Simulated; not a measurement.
Theory: DFT PBE, scalar-relativistic, plane waves, PAW. All cells share a 420 eV cutoff and Γ-centred k meshes spaced about 0.3 Å⁻¹ or finer (0.25 for metals, 2π included). These runs have no spin polarisation.

These are static total energies at zero pressure.

Compare these two cells of Sc₅S, each relaxed at this level.

A.

Space group P-6m2 (No. 187). a = 3.396 Å, b = 3.396 Å, c = 13.761 Å, α = 90.00°, β = 90.00°, γ = 120.00°
```csv
atom,site,symmetry,x,y,z
Sc,2h,3m.,0.3333,0.6667,0.8750
Sc,2g,3m.,0.0000,0.0000,0.3150
Sc,1d,-6m2,0.3333,0.6667,0.5000
S,1a,-6m2,0.0000,0.0000,0.0000
```

B.

Space group I4/m (No. 87). a = 7.556 Å, b = 7.556 Å, c = 4.924 Å, α = 90.00°, β = 90.00°, γ = 90.00°
```
atom  site  symmetry       x       y       z
  Sc    8h       m.. 0.1033  0.3130  0.0000
  Sc    2b     4/m.. 0.0000  0.0000  0.5000
   S    2a     4/m.. 0.0000  0.0000  0.0000
```

**Question.** Which would you expect to be lower, and how large is the difference?

**Answer.** A is lower, by 30 meV/atom. A has space group P-6m2 (No. 187), 22.9 Å³/atom and no gap on its mesh; B has space group I4/m (No. 87), 23.4 Å³/atom and no gap. Counting Sc atoms around S (those within 1.25 times the shortest such distance or 1.15 times the sum of covalent radii), A and B both have S 6. Both come from trial cells of a structure search.

For metals, differences of a few meV/atom aren't resolved. A magnetic state wasn't ruled out in cells without spin, among them P-6m2. Trial moments fell under 0.15 μB along the way in I4/m; another start might hold them. With atoms moved at random, A and B came back.

Wall-clock times with 6 atoms in the input, where recorded: PBE single point (2 runs), 17 to 27 s each; PBE cell relaxation (2 runs), 80 s to 1.9 min each. They ran on one thread of Intel Xeon Platinum 8488C (Sapphire Rapids). Launch command: `dft run input.yaml --threads 1 --pin off --max-ram 2560MiB --backend cpu --events-out ev --progress --plain --runs-dir out`. This isn't a like-for-like benchmark. The hosts were shared, and the program was a development build.
